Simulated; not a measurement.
The elements of this relaxed trial crystal are hidden behind letters.

```
lattice vectors (Å)
  -2.2811    9.6660    2.3144
   2.2811   -9.6660    2.3144
   2.2811    9.6660   -2.3144
fractional positions
X 0.6550 0.9868 0.6682
X 0.3185 0.9868 0.3318
Z 0.8403 0.0013 0.8390
Z 0.1623 0.0013 0.1610
Z 0.5487 0.0487 0.5000
Q 0.9720 0.9720 0.0000
```

These are results of DFT PBE, scalar-relativistic, plane waves, PAW, not measurements. The final run on the 6-atom cell used 420 eV, a Γ-centred 8×8×8 mesh, 0.02 eV smearing and no spin polarisation.

```
Space group                              : Imm2 (No. 44)
Conventional cell                        : a = 4.562 Å, b = 19.332 Å, c = 4.629 Å
Volume per atom                          : 34.02 Å³
Density                                  : 7.78 g/cm³
Formation energy                         : −0.444 eV/atom
Gap on the 8×8×8 mesh of the 6-atom cell : 0.72 eV
```

Energies are uncorrected and count from the elements' standard states at the same level.

Question: X is a p-block element of period 5, Z is a p-block element of period 6 and Q is a p-block element of period 4. Which elements are they?

Answer: X = Te, Z = Pb, Q = Se, so the formula is Te2Pb3Se. Density times volume gives a mean mass of 7.78 × 34.02/1.6605 = 159.4 u per atom, and this set has 159.3 u. Te has 6 Pb at 3.21–3.30 Å; Pb on a site of symmetry m is surrounded by 1 Se at 3.12 Å and 5 Te at 3.21–3.30 Å; Se has 4 Pb at 3.01–3.12 Å and 2 Pb at 3.51 Å; 1 more site not described. Other sets within the hints have nearly the same mass, so mass alone doesn't settle it; this one was computed.

These runs have no spin–orbit coupling, which can matter for Pb and Te. Kohn–Sham gaps at this level usually fall short of measured ones. The missing spin–orbit coupling can work the other way here. This cell was reached by moving the atoms of another relaxed cell at random and relaxing again, last within the group found; it had no such test of its own.

Wall-clock times with 6 atoms in the input, where recorded: PBE single point, 18 s; PBE cell relaxation, 4.6 min. They ran on one thread of AMD EPYC 9R45 (Zen 5). Launch command: `dft run input.yaml --threads 1 --pin off --max-ram 2560MiB --backend cpu --events-out ev --progress --plain --runs-dir out`. The times give a sense of scale, and aren't a controlled comparison. The hosts were shared with other jobs. The program was a development build.
